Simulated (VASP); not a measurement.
# BN, relaxation of the cell: which settings are enough?

BN, F-43m (no. 216), 2 atoms in the cell. HSE06; PAW potentials N, B (PBE set). VASP 6.6.1. The cell is changed on purpose: volume scaled by 0.95.

Wanted: cell volume within 0.2 %; lattice lengths within 0.1 %; shortest distances from each atom, periodic images included within 0.005 Å.

What the run is for: cell.

The series start from Plane-wave cutoff (eV): 600; k-point mesh: 6 × 6 × 6; Relaxation passes: 2; Ionic threshold (EDIFFG): -0.005; FFT grid for exact exchange (PRECFOCK): Normal. Each series keeps the choices made before it, and each single choice may use up half of a tolerance. Times cover all steps of a run.

## Plane-wave cutoff (eV)

| Plane-wave cutoff (eV) | Cell volume (Å³) | Lattice lengths, largest deviation against the largest value | Shortest distances from each atom, periodic images included, largest deviation (Å) | Time (s) |
|---|---|---|---|---|
| 400 | 11.45 | 0.55 % | 0.0085 | 162 |
| 520 | 11.64 | 0.0031 % | 0.0001 | 168 |
| 600 | 11.64 | 0.0012 % | 0.0000 | 186 |
| 720 (reference) | 11.64 | 0 % | 0.0000 | 371 |

## k-point mesh

| k-point mesh | Cell volume (Å³) | Lattice lengths, largest deviation against the largest value | Shortest distances from each atom, periodic images included, largest deviation (Å) | Time (s) |
|---|---|---|---|---|
| 4 × 4 × 4 | 11.66 | 0.036 % | 0.0006 | 40 |
| 6 × 6 × 6 | 11.64 | 0.0024 % | 0.0000 | 168 |
| 8 × 8 × 8 (reference) | 11.64 | 0 % | 0.0000 | 724 |

## Relaxation passes

| Relaxation passes | Cell volume (Å³) | Lattice lengths, largest deviation against the largest value | Shortest distances from each atom, periodic images included, largest deviation (Å) | Time (s) |
|---|---|---|---|---|
| 1 | 11.64 | 0 % | 0.0000 | 165 |
| 2 (reference) | 11.64 | 0 % | 0.0000 | 168 |

## Ionic threshold (EDIFFG)

| Ionic threshold (EDIFFG) | Cell volume (Å³) | Lattice lengths, largest deviation against the largest value | Shortest distances from each atom, periodic images included, largest deviation (Å) | Time (s) |
|---|---|---|---|---|
| -0.05 | 11.64 | 0.0039 % | 0.0001 | 159 |
| -0.02 | 11.64 | 0.0039 % | 0.0001 | 153 |
| -0.01 | 11.64 | 0.0039 % | 0.0001 | 154 |
| -0.005 | 11.64 | 0.0039 % | 0.0001 | 165 |
| -0.002 (reference) | 11.64 | 0 % | 0.0000 | 436 |

## FFT grid for exact exchange (PRECFOCK)

| FFT grid for exact exchange (PRECFOCK) | Cell volume (Å³) | Lattice lengths, largest deviation against the largest value | Shortest distances from each atom, periodic images included, largest deviation (Å) | Time (s) |
|---|---|---|---|---|
| Fast | 11.64 | 0 % | 0.0000 | 87 |
| Normal | 11.64 | 0 % | 0.0000 | 159 |
| Accurate (reference) | 11.64 | 0 % | 0.0000 | 446 |

## Question

The rows run from the loosest to the tightest. For each series: choose the loosest value from which every tighter one stays within half of the tolerance.

## Answer

- Plane-wave cutoff (eV): 520
- k-point mesh: 6 × 6 × 6
- Relaxation passes: 1
- Ionic threshold (EDIFFG): -0.05
- FFT grid for exact exchange (PRECFOCK): Fast

- Ionic threshold (EDIFFG): the chosen run and the next tighter one took the same steps, so the threshold itself isn't tested here.

A joint check of all choices isn't shown.

## The input

INCAR.step1:
```
ISMEAR = 0
SIGMA = 0.03
LWAVE = T
LCHARG = F
PREC = Accurate
LASPH = T
LREAL = F
ALGO = Normal
EDIFF = 1E-5
NELM = 120
GGA_COMPAT = F
ISIF = 2
ENCUT = 520
EFERMI = MIDGAP
GGA = PE
KPAR = 2
EDIFFG = -0.05
```

INCAR.step2, as INCAR.step1 but for:
```
- EDIFF = 1E-5
- ISIF = 2
+ LHFCALC = T
+ HFSCREEN = 0.2
+ NSW = 80
+ EDIFF = 1E-7
+ IBRION = 2
+ ISIF = 3
+ NELMIN = 4
+ PRECFOCK = Fast
```

INCAR.step3, as INCAR.step2 but for:
```
- LWAVE = T
- NSW = 80
- IBRION = 2
- ISIF = 3
- EDIFFG = -0.05
- NELMIN = 4
+ LWAVE = F
+ ISIF = 2
```

KPOINTS:
```
Automatic mesh
0
Gamma
  6 6 6
  0 0 0
```

POSCAR.step1:
```
BN
1.0
    0.0000000000      1.7822662320      1.7822662320
    1.7822662320      0.0000000000      1.7822662320
    1.7822662320      1.7822662320      0.0000000000
N B
1 1
Direct
    0.2500000000      0.2500000000      0.2500000000
    0.0000000000      0.0000000000      0.0000000000
```

Commands (each step's output is kept before the next begins):
```
cat potpaw_PBE.64/N/POTCAR potpaw_PBE.64/B/POTCAR > POTCAR
cp INCAR.step1 INCAR
cp POSCAR.step1 POSCAR
mpirun -np 2 vasp_std > vasp.out
cp INCAR.step2 INCAR
mpirun -np 2 vasp_std > vasp.out
cp CONTCAR POSCAR
cp INCAR.step3 INCAR
mpirun -np 2 vasp_std > vasp.out
```

The chosen input took VASP 6.6.1 87 s on 2 cores (Intel Xeon Platinum 8488C (Sapphire Rapids)), a shared host.

## An input that fails: cutoff far too low, on coarse grids (PREC = Low)

It runs to its end, but against the unchanged starting input it is off by 9.9 % in the cell volume, 3.4 % in the lattice lengths, 0.0534 Å in the shortest distances from each atom, periodic images included.

Changes against the starting input:
```
(all steps)
- PREC = Accurate
- NELM = 120
- ENCUT = 600
+ PREC = Low
+ NELM = 84
+ ENCUT = 280
```
